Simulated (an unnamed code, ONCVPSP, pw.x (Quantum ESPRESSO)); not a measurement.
# platinum: does the ONCV potential hold in the solid?

ONCVPSP 4.0.1.1 (patched build) input, shortened (lines: element, Z, core and valence counts, functional; n l f; lmax; l rc ep ncon nbas qcut; lloc lpopt rc5 dvloc0; l nproj debl; icmod fcfact rcfact), LDA (Perdew-Wang 92), scalar-relativistic:

```
  Pt 78.00   10    4  -001012      upf
    1    0    2.00
    2    0    2.00
    2    1    6.00
    3    0    2.00
    3    1    6.00
    3    2   10.00
    4    0    2.00
    4    1    6.00
    4    2   10.00
    4    3   14.00
    5    0    2.00
    5    1    6.00
    5    2    9.00
    6    0    1.00
    3
    0    1.50    0.00    4    7    8.90
    1    1.70    0.00    4    8    7.20
    2    1.95    0.00    3    7    9.70
    3    1.50    0.11    4    8    7.20
    3    5    1.50    0.00
    0    2    2.70
    1    1    2.90
    2    2    1.10
    3    0    2.10
    2    0.45    1.15
```

Crystal test: fcc Pt in pw.x 7.5, no spin, 14³ k-points, Fermi–Dirac smearing 0.01 Ry, cutoffs 75/300 Ry. The reference is all-electron LAPW (unnamed code) with the same functional, mesh and smearing; V0 and B0 come from Birch–Murnaghan fits to the pressures at five volumes. Errors are pseudo minus all-electron; Δ is the rms difference of the E(V) curves that follow from these fits, minima aligned, over ±6 % about the mean V0. Mesh and smearing are coarse, so the numbers serve the comparison and aren't converged zero-temperature values; the lattice is a test structure that the element need not adopt.

```
V (Å³/atom)  P all-electron (GPa)  P pseudo (GPa)
     14.025                 18.50           27.82
     14.394                  8.78           17.48
     14.763                  0.47            8.59
     15.132                 -6.63            0.98
     15.501                -12.68           -5.53
```

All-electron: a0 = 3.896 Å (V0 = 14.79 Å³/atom), B0 = 304.3 GPa.

Pseudopotential: mean pressure error (GPa): +8.18; a0 (Å): 3.931; a0 error (%): +0.89; B0 error (%): -6.9; Δ (meV/atom): 25.6. This is a poor potential for the solid. Note: ghosts flagged at negative energy: p at -54.1 eV; no localised positive-energy state flagged. A true bound ghost makes a file unfit for plane-wave use.

Task: At the middle volume, how do free energy and pressure move when the wave cutoff is lowered (ecutrho kept at four times it)?

Result:

```tsv
cutoff (Ry)	shift of F (meV/atom)	shift of P (GPa)
34	+5373.0	-207.38
45	+804.3	-48.59
60	+30.8	-3.30
```

The run at the middle volume (104 k-points, 8 iterations) took about 46 s on one core of a shared host (Neoverse-N1, 64 threads, 124 GiB, load 60).
